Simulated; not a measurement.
## Single run: LuNi$_{3}$

The command:

```bash
dft run input.yaml --threads 1 --pin off --max-ram 2560MiB --backend cpu --events-out ev --progress --plain --runs-dir out
```

Input:

```yaml
crystal:
  lattice:
    - [3.70079, 0.0, 0.0]
    - [0.0, 3.70079, 0.0]
    - [0.0, 0.0, 3.70079]
  atoms:
    - { symbol: Ni, position: [0.0, 0.5, 0.5] }
    - { symbol: Ni, position: [0.5, 0.0, 0.5] }
    - { symbol: Ni, position: [0.5, 0.5, 0.0] }
    - { symbol: Lu, position: [0.0, 0.0, 0.0] }
  symmetry: { tolerance: 0.0003 }
kpoints:
  mp_grid: { grid: [5, 5, 5], shift: [0.5, 0.5, 0.5] }
magnetization:
  spin_polarized: false
scf:
  occupations: { method: fermi_dirac }
hamiltonian:
  pseudopotentials: { kind: paw }
  xc: r2scan
basis:
  ecutwfc: 500
output:
  forces: true
  stress: true
  eigenvalues: true
  write_density: true
  write_potential: true
  elf: true
  volumetric_format: npy
```

Origin of the cell: a known structure type with other elements, at an estimated volume, so it need not be a known compound.

The smearing width isn't typed, so it takes its default of 0.1 eV.

Output (shortened):

```
Pseudopotentials: kind: paw
Pseudopotential: Ni, paw, valence charge 18, recommended cutoff 500 eV (meta_gga), Ni.paw
Pseudopotential: Lu, paw, valence charge 25, recommended cutoff 500 eV (meta_gga), Lu.paw
Functional definition: r2SCAN
  exchange = r2scan_x(k0 = k0, k1 = k1, a1 = a1)
  correlation = r2scan_c
Crystal: 4 atoms, lattice volume = 50.685 Å³
Basis set: ecut = 500 eV, 1309 PW (Γ), exchange–correlation on 108×108×108 points (64 copies of the dense FFT grid, shifted against one another)
Bands: 48, of which v1, the nominal top of the filled ones, is band 40 counted from 1 (39 counted from 0)
Symmetry: 48 space group operations
Space group: Pm-3m (ITA 221), of the structure as read, at distance tolerance 1.1e-3 Å
[… 7 lines left out …]
Initial density: superposition of atomic densities (neutral atoms: chi_scale 0, normalization atom), corrected by the library's trained network
Functional: x = r2scan, c = r2scan; τ floored in thin density (d = 2e-4 eV/Å³)
SCF iter   1: F=—  HF=-32280.359695 eV  Δρ=1.91e-2  dr2=1.12e-1  dr2_τ=1.58e-1
SCF iter   2: F=—  HF=-32280.602420 eV  Δρ=7.43e-3  dr2=1.40e-2  dr2_τ=4.55e-3  defer=9
SCF iter   3: F=—  HF=-32280.585149 eV  Δρ=5.54e-3  dr2=1.05e-2  dr2_τ=3.80e-4  defer=9
SCF iter   4: F=—  HF=-32280.583162 eV  Δρ=1.78e-3  dr2=4.65e-4  dr2_τ=7.06e-5  defer=9
SCF iter   5: F=—  HF=-32280.583742 eV  Δρ=8.33e-4  dr2=1.02e-4  dr2_τ=6.23e-6  defer=9
SCF iter   6: F=—  HF=-32280.583865 eV  Δρ=4.44e-4  dr2=9.04e-5  dr2_τ=7.24e-7  defer=9
SCF iter   7: F=—  HF=-32280.583880 eV  Δρ=7.40e-4  dr2=1.65e-4  dr2_τ=1.88e-6  defer=9
SCF iter   8: F=—  HF=-32280.583862 eV  Δρ=1.13e-4  dr2=3.25e-6  dr2_τ=8.02e-8  defer=9
SCF iter   9: F=—  HF=-32280.583862 eV  Δρ=2.61e-5  dr2=1.94e-7  dr2_τ=5.46e-9  defer=9
SCF iter  10: F=-32280.583862 eV  HF=-32280.583862 eV  Δρ=4.50e-6  dr2=6.37e-9  dr2_τ=1.50e-10
SCF 1 converged in 10 iterations: F = -32280.583862 eV  dr2 = 6.37e-9
SCF converged after 10 iterations
Free energy (F): -32280.583862 eV
Harris-Foulkes:  -32280.583862 eV  (|F-HF|=2.30e-9)
Internal energy: -32280.431275 eV  (E = F + TS)
E sigma→0 (E₀):  -32280.507569 eV
Entropy (-TS):   -0.152588 eV (-38.147 meV/atom)
Fermi energy:    19.212723 eV
--- Per-component energies (eV) ---
  E_band       = -681.582493
  E_kinetic    = 1284.490847
  E_local      = -15889.474753  (includes V_loc(G=0)·N_el)
  E_nonlocal   = 2498.856205
  E_hartree    = 6686.437576
  E_xc         = -454.901771
  E_vxc        = -649.321378  (∫ρ·V_xc dr)
  E_paw        = -12327.338298  (= ΣΔE_a)
  E_vpaw       = -1341.537684  (= ΣTr[D̂ρ^β])
  E_aug_tail   = 0.000715  (compensation charges beyond the density's cutoff)
  E_vtau       = 42.518766  (kinetic-family band-sum trace: ∫τ·v_τ [+ j·A + Jᵃ·Aᵃ] dr)
  E_ewald      = -14078.279112
  E_core_change = -0.222683  (= ΣΔE_core)
  E_smearing   = -0.152588  (= −TS)
  Σ components = -32280.583862   (vs F -32280.583862, Δ=0.00e0)
--- Forces (eV/Å), atoms counted from 1 ---
  atom   1  Ni     0.000000     0.000000     0.000000
  atom   2  Ni    -0.000000    -0.000000    -0.000000
  atom   3  Ni    -0.000000    -0.000000    -0.000000
  atom   4  Lu     0.000000     0.000000    -0.000000
  max |Σ_I F_I| component: 0.0 eV/Å
--- Stress (GPa, compression-positive) ---
        8.839145       0.000000       0.000000
        0.000000       8.839145       0.000000
        0.000000       0.000000       8.839145
  P = ⅓ Tr σ = 8.8391 GPa (88.391 kbar)
```

Caveats: no spin polarisation, so a magnetic state may lie lower; no spin-orbit coupling, though heavy elements are present; the k mesh is coarse if the cell is a metal.

The run took 7.5 s on 1 thread of Arm Neoverse V1, on a shared host, peak memory 0.41 GiB, from the program's own first density.
